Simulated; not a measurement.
# ScCl (P1): convergence with smearing width

Aim: find how far smearing width must go before the results for ScCl settle, at r2SCAN. This setting moves, with any that are tied to it; all else stays.

Everything below comes from runs of the program. Logs are shortened: lines on timing, memory, paths and dates and some standing lists are left out, and cuts for length are marked.

## Step 1: The cell of the first run

The typed cell holds 2 atoms: a = 3.942 Å, b = 3.942 Å, c = 3.942 Å, α = 60.00°, β = 60.00°, γ = 60.00°.

The cell was built by a generator and needn't be a form met in nature.

The cell isn't the ideal one: atoms moved at random, drawn with an rms of 0.05 Å.

## Step 2: With smearing width 0.3 eV

Input file input.yaml:

```yaml
crystal:
  lattice:
    - [0.0, 2.78714762, 2.78714762]
    - [2.78714762, 0.0, 2.78714762]
    - [2.78714762, 2.78714762, 0.0]
  atoms:
    - { symbol: Sc, position: [0.001008, 0.004605, -0.014873] }
    - { symbol: Cl, position: [0.24283, 0.264787, 0.239159] }
hamiltonian:
  xc: r2scan
  pseudopotentials: { kind: nc, accuracy: stringent }
kpoints:
  mp_grid: { grid: [6, 6, 6] }
scf:
  occupations: { method: methfessel_paxton, width: 0.3 }
output:
  forces: true
  stress: true
  eigenvalues: true
```

Potentials or basis: PseudoDojo stringent (PBE files).

Started as:

```
$ dft run input.yaml --threads 2 --pin off --max-ram 5632MiB --backend cpu --events-out ev --progress --plain --runs-dir out
```

The log of the run:

```text
Warning: The stringent table, which hamiltonian.pseudopotentials names, holds the potential of the library's standard table for Sc, Cl (one content_sha256, or a second file that the publisher made of the same generator input, which states another). The run takes no other species from the library, so that hamiltonian.pseudopotentials.accuracy: standard would change no potential of it. The deck needs no change, but a comparison with a run at hamiltonian.pseudopotentials.accuracy: standard does not test the potential of Sc, Cl. With hamiltonian.pseudopotentials.accuracy and source left out a run reads another potential of Sc, Cl, from this project's own files. To test it, run on another potential, such as that of hamiltonian.pseudopotentials: {kind: paw}
Warning: hamiltonian.xc reads the kinetic-energy density τ on the library's norm-conserving files, and those of Sc, Cl were made for PBE. This build holds files of Sc, Cl that were made for r²SCAN, which a deck under this functional can read where it names no table (hamiltonian.pseudopotentials.accuracy or source), types no xc_functional and has no exact exchange, max_exx_coeff or level of output.embedding that keeps them out. To compare such runs, type hamiltonian.pseudopotentials: {kind: paw, frozen_core: stored} on both or, where PAW refuses one, {kind: nc, accuracy: standard}
Warning: RAYON_NUM_THREADS=2 ignored (pool sized by the plan → 2); use --threads N
Engine: dft, aarch64-unknown-linux-gnu
Pseudopotentials: kind: nc
Pseudopotential: Sc, nc, valence charge 11, recommended cutoff 1061.244064 eV (normal), Sc.nc.paw (PseudoDojo's, or run here from an input of PseudoDojo's; its table is named by hamiltonian.pseudopotentials.accuracy)
Pseudopotential: Cl, nc, valence charge 7, recommended cutoff 789.130201 eV (normal), Cl.nc.paw (PseudoDojo's, or run here from an input of PseudoDojo's; its table is named by hamiltonian.pseudopotentials.accuracy)
Functional definition: r2SCAN
  parameter k0 = 0.174
  parameter k1 = 0.065
  parameter a1 = 4.9479
  exchange = r2scan_x(k0 = k0, k1 = k1, a1 = a1)
  correlation = r2scan_c
Crystal: 2 atoms, lattice volume = 43.302 Å³
Basis set: ecut = 1061.244064 eV, 3479 PW (Γ), exchange–correlation on 180×180×180 points (64 copies of the dense FFT grid, shifted against one another)
Bands: 13, of which v1, the nominal top of the filled ones, is band 9 counted from 1 (8 counted from 0)
Symmetry: 1 space group operations
Space group: P1 (ITA 1), of the structure as read, at distance tolerance 3.5e-5 Å
k-points: 112 of 216 (time reversal used)
Non-local potential: Sc, projectors of the file, l = 0: 2, l = 1: 2, l = 2: 2
Non-local potential: Cl, projectors of the file, l = 0: 2, l = 1: 2, l = 2: 2
Initial density: superposition of atomic densities (chi_scale 0.1, normalization cell, long waves kept (reshape's long-wave potential 0.00 eV rms))
Initial wavefunctions: pseudopotential atomic-orbital guess
Functional: x = r2scan, c = r2scan; τ floored in thin density (d = 2e-4 eV/Å³)
SCF iter   1: F=—  HF=-1780.123453 eV  |F-HF|=—  |Δ(HF+E_count)|=         —  Δρ=9.03e-2  dr2=5.21e0  dr2_τ=2.20e0  ethr=3.10e-3  ⟨swp⟩=6.1  Hψ=9910  notcnv=0
preconditioner: auto → Kerker (q_TF=auto, 2.357 Å⁻¹)  [metal: Δε(μ)=0.000 eV  Ē_g=6.223 eV  σ=0.300 eV  W_gap=0.00  n_scr=14 (ndim 8)  ℏωp=16.0 eV  f_vac=0.000  D(μ)=3.34/eV (n_scr^D=26)]
SCF iter   2: F=—  HF=-1778.881925 eV  |F-HF|=—  |Δ(HF+E_count)|=    1.24e0  S|Δr|=    0.00e0  Δρ=2.23e-2  dr2=3.46e-1  dr2_τ=1.19e0  ethr=3.10e-3  ⟨swp⟩=3.0  Hψ=3979  notcnv=0
SCF iter   3: F=—  HF=-1778.844846 eV  |F-HF|=—  |Δ(HF+E_count)|=   3.71e-2  S|Δr|=    0.00e0  Δρ=1.19e-2  dr2=8.55e-2  dr2_τ=5.77e-3  ethr=1.92e-3  ⟨swp⟩=1.3  Hψ=2299  notcnv=0
SCF iter   4: F=—  HF=-1778.858002 eV  |F-HF|=—  |Δ(HF+E_count)|=   1.32e-2  S|Δr|=    0.00e0  Δρ=4.54e-3  dr2=1.15e-2  dr2_τ=9.99e-3  ethr=4.75e-4  ⟨swp⟩=2.3  Hψ=2193  notcnv=0
SCF iter   5: F=—  HF=-1778.857448 eV  |F-HF|=—  |Δ(HF+E_count)|=   5.55e-4  S|Δr|=    0.00e0  Δρ=7.49e-4  dr2=3.54e-4  dr2_τ=4.19e-4  ethr=6.37e-5  ⟨swp⟩=2.9  Hψ=2220  notcnv=0
SCF iter   6: F=—  HF=-1778.857412 eV  |F-HF|=—  |Δ(HF+E_count)|=   3.57e-5  S|Δr|=    0.00e0  Δρ=2.78e-4  dr2=3.10e-5  dr2_τ=2.39e-5  ethr=1.97e-6  ⟨swp⟩=2.6  Hψ=2495  notcnv=0
SCF iter   7: F=—  HF=-1778.857472 eV  |F-HF|=—  |Δ(HF+E_count)|=   6.03e-5  S|Δr|=    0.00e0  Δρ=4.24e-5  dr2=6.24e-7  dr2_τ=3.33e-7  ethr=1.72e-7  ⟨swp⟩=2.5  Hψ=2623  notcnv=0
SCF iter   8: F=-1778.857472 eV  HF=-1778.857472 eV  |F-HF|=3.48e-9  |Δ(HF+E_count)|=   5.61e-8  S|Δr|=    0.00e0  Δρ=1.04e-5  dr2=3.28e-8  dr2_τ=1.99e-8  ethr=5.56e-10  ⟨swp⟩=8.4  Hψ=9213  notcnv=0
SCF 1 converged in 8 iterations: F = -1778.857472 eV  dr2 = 3.28e-8
SCF converged after 8 iterations
Stability not checked: this state was not tested for a lower state beside it, because cold or Methfessel-Paxton smearing, or corrected tetrahedra, fill the levels in a way that the test cannot read (fill_not_monotonic; see scf.lower_state_search)
Free energy (F): -1778.857472 eV
Harris-Foulkes:  -1778.857472 eV  (|F-HF|=3.48e-9)
Internal energy: -1778.859565 eV  (E = F + TS)
E sigma→0 (E₀):  -1778.857995 eV
Entropy (-TS):   0.002093 eV (1.046 meV/atom)
Fermi energy:    10.112242 eV
Step filling:    the computed levels leave a gap of 0.0049 eV = 0.0 smearing widths at the electron count; against every level under it full and every level over it empty, smearing changes F+E_penalty+E_count by -3.757 meV and its σ→0 estimate by -4.280 meV
--- Per-component energies (eV) ---
  E_band       = -200.090087
  E_kinetic    = 646.814757
  E_local      = -1429.994272  (includes V_loc(G=0)·N_el)
  E_nonlocal   = 125.631357
  E_hartree    = 404.989871
  E_xc         = -360.167409
  E_vxc        = -376.025696  (∫ρ·V_xc dr)
  E_vtau       = 23.503236  (kinetic-family band-sum trace: ∫τ·v_τ [+ j·A + Jᵃ·Aᵃ] dr)
  E_ewald      = -1166.133869
  E_smearing   = 0.002093  (= −TS)
  E_closure    = 0.000000  (closes the sum)
  Σ components = -1778.857472   (vs F -1778.857472, Δ=0.00e0)
--- Forces (eV/Å), atoms counted from 1 ---
  atom   1  Sc     0.20947940    -0.06757488     0.04238623
  atom   2  Cl    -0.20946651     0.06757206    -0.04238575
  max |Σ_I F_I| component: 1.29e-5 eV/Å
--- Stress (GPa, compression-positive) ---
        7.811023      -0.292817       0.525146
       -0.292817       7.876966      -1.725558
        0.525146      -1.725558       7.881669
  P = ⅓ Tr σ = 7.8566 GPa (78.566 kbar)
--- Band table (eV; the first three rows and the last of 112) ---
  k-point 0: bands = ["-43.0213", "-20.5692", "-20.5583", "-20.5482", "-10.4743", "1.9671", "2.0109", "2.0504", "8.7911", "10.7345", "10.7384", "12.9648", "13.0906"]
  k-point 1: bands = ["-43.0194", "-20.5996", "-20.5680", "-20.5521", "-10.3728", "1.7145", "2.0404", "2.0881", "9.5588", "10.5763", "10.5801", "12.7710", "13.0830"]
  k-point 2: bands = ["-43.0156", "-20.6697", "-20.5768", "-20.5597", "-10.1719", "1.3207", "2.1416", "2.1560", "10.3962", "10.5915", "10.6549", "12.5189", "12.6320"]
  k-point 111: bands = ["-43.0139", "-20.6891", "-20.5844", "-20.5686", "-10.0884", "1.1837", "2.1476", "2.1492", "10.4344", "10.8987", "11.0348", "12.0715", "12.0803"]
```

It took 19 s on 2 threads of Arm Neoverse V2, shared host; peak memory 0.71 GiB.

Results:

| Property | Result |
| --- | --- |
| Free energy | -1778.8575 eV |
| Pressure | 7.9 GPa |
| Largest force | 0.224 eV/Å |
| Band gap on the k mesh | none (metal or under the smearing width) |

## Step 3: With smearing width 0.2 eV

Changes to input.yaml since step 2:

```diff
@@ -14,3 +14,3 @@
 scf:
-  occupations: { method: methfessel_paxton, width: 0.3 }
+  occupations: { method: methfessel_paxton, width: 0.2 }
 output:
```

Potentials or basis: PseudoDojo stringent (PBE files).

Started as:

```
$ dft run input.yaml --threads 2 --pin off --max-ram 5632MiB --backend cpu --events-out ev --progress --plain --runs-dir out
```

Wall time 19 s (2 threads of Arm Neoverse V2, shared host); peak memory 0.71 GiB.

Results:

```
Free energy            : -1778.8570 eV
Pressure               : 7.8 GPa
Largest force          : 0.245 eV/Å
Band gap on the k mesh : none (metal or under the smearing width)
```

## Step 4: With smearing width 0.15 eV

Changes to input.yaml since step 3:

```diff
@@ -14,3 +14,3 @@
 scf:
-  occupations: { method: methfessel_paxton, width: 0.2 }
+  occupations: { method: methfessel_paxton, width: 0.15 }
 output:
```

Started as:

```
$ dft run input.yaml --threads 2 --pin off --max-ram 5632MiB --backend cpu --events-out ev --progress --plain --runs-dir out
```

It took 19 s on 2 threads of Arm Neoverse V2, shared host; peak memory 0.71 GiB.

Results:

* Free energy: -1778.8560 eV
* Pressure: 7.8 GPa
* Largest force: 0.256 eV/Å
* Band gap on the k mesh: none (metal or under the smearing width)

## Step 5: With smearing width 0.1 eV

Changes to input.yaml since step 4:

```diff
@@ -14,3 +14,3 @@
 scf:
-  occupations: { method: methfessel_paxton, width: 0.15 }
+  occupations: { method: methfessel_paxton, width: 0.1 }
 output:
```

Started as:

```
$ dft run input.yaml --threads 2 --pin off --max-ram 5632MiB --backend cpu --events-out ev --progress --plain --runs-dir out
```

Wall time 19 s (2 threads of Arm Neoverse V2, shared host); peak memory 0.71 GiB.

What came out:

```yaml
Free_energy: -1778.8547 eV
Pressure: 7.8 GPa
Largest_force: 0.264 eV/Å
Band_gap_on_the_k_mesh: none (metal or under the smearing width)
```

## Step 6: With smearing width 0.05 eV

Changes to input.yaml since step 5:

```diff
@@ -14,3 +14,3 @@
 scf:
-  occupations: { method: methfessel_paxton, width: 0.1 }
+  occupations: { method: methfessel_paxton, width: 0.05 }
 output:
```

Potentials or basis: PseudoDojo stringent (PBE files).

Started as:

```
$ dft run input.yaml --threads 2 --pin off --max-ram 5632MiB --backend cpu --events-out ev --progress --plain --runs-dir out
```

Wall time 18 s (2 threads of Arm Neoverse V2, shared host); peak memory 0.71 GiB.

The run converged. Its results:

* Free energy: -1778.8537 eV
* Pressure: 7.8 GPa
* Largest force: 0.271 eV/Å
* Band gap on the k mesh: none (metal or under the smearing width)

## Step 7: With smearing width 0.025 eV

Changes to input.yaml since step 6:

```diff
@@ -14,3 +14,3 @@
 scf:
-  occupations: { method: methfessel_paxton, width: 0.05 }
+  occupations: { method: methfessel_paxton, width: 0.025 }
 output:
```

Started as:

```
$ dft run input.yaml --threads 2 --pin off --max-ram 5632MiB --backend cpu --events-out ev --progress --plain --runs-dir out
```

It took 19 s on 2 threads of Arm Neoverse V2, shared host; peak memory 0.71 GiB.

Results (log left out):

```yaml
Free_energy: -1778.8537 eV
Pressure: 7.8 GPa
Largest_force: 0.266 eV/Å
Band_gap_on_the_k_mesh: none (metal or under the smearing width)
```

## Step 8: With smearing width 0.01 eV

Changes to input.yaml since step 7:

```diff
@@ -14,3 +14,3 @@
 scf:
-  occupations: { method: methfessel_paxton, width: 0.025 }
+  occupations: { method: methfessel_paxton, width: 0.01 }
 output:
```

Started as:

```
$ dft run input.yaml --threads 2 --pin off --max-ram 5632MiB --backend cpu --events-out ev --progress --plain --runs-dir out
```

Wall time 21 s (2 threads of Arm Neoverse V2, shared host); peak memory 0.71 GiB.

Results (log left out):

```
Free energy            : -1778.8537 eV
Pressure               : 7.8 GPa
Largest force          : 0.271 eV/Å
Band gap on the k mesh : none (metal or under the smearing width)
```

## Step 9: With smearing width 0.005 eV

Changes to input.yaml since step 8:

```diff
@@ -14,3 +14,3 @@
 scf:
-  occupations: { method: methfessel_paxton, width: 0.01 }
+  occupations: { method: methfessel_paxton, width: 0.005 }
 output:
```

Potentials or basis: PseudoDojo stringent (PBE files).

Started as:

```
$ dft run input.yaml --threads 2 --pin off --max-ram 5632MiB --backend cpu --events-out ev --progress --plain --runs-dir out
```

Wall time 22 s (2 threads of Arm Neoverse V2, shared host); peak memory 0.71 GiB.

It converged, with:

* Free energy: -1778.8537 eV
* Pressure: 7.8 GPa
* Largest force: 0.270 eV/Å
* Band gap on the k mesh: none (metal or under the smearing width)

## Step 10: Result

```tsv
smearing width	energy less the tightest run, at zero smearing (meV/atom)	pressure (GPa)	largest force (eV/Å)	SCF cycles	CPU time (s)	peak memory (GiB)
0.3 eV	-2.17	7.86	0.224	8	37	0.71
0.2 eV	-1.30	7.85	0.245	8	38	0.71
0.15 eV	-0.73	7.84	0.256	8	37	0.71
0.1 eV	-0.17	7.83	0.264	8	37	0.71
0.05 eV	0.02	7.80	0.271	8	36	0.71
0.025 eV	-0.02	7.79	0.266	8	37	0.71
0.01 eV	0.00	7.77	0.271	10	42	0.71
0.005 eV	0.00	7.78	0.270	10	43	0.71
```

Against the tightest run, the energy stays within 1 meV/atom from 0.15 eV on; the pressure stays within 0.1 GPa from 0.3 eV on; the largest force stays within 0.005 eV/Å from 0.05 eV on. Narrower smearing needs a denser k mesh, so at a fixed mesh the narrowest width isn't the most accurate. The tightest run that finished is the yardstick and may itself not be fully converged.

Caveats: the meta-GGA runs on potentials made for a GGA; the potentials were made for another functional, which shifts forces and pressure.
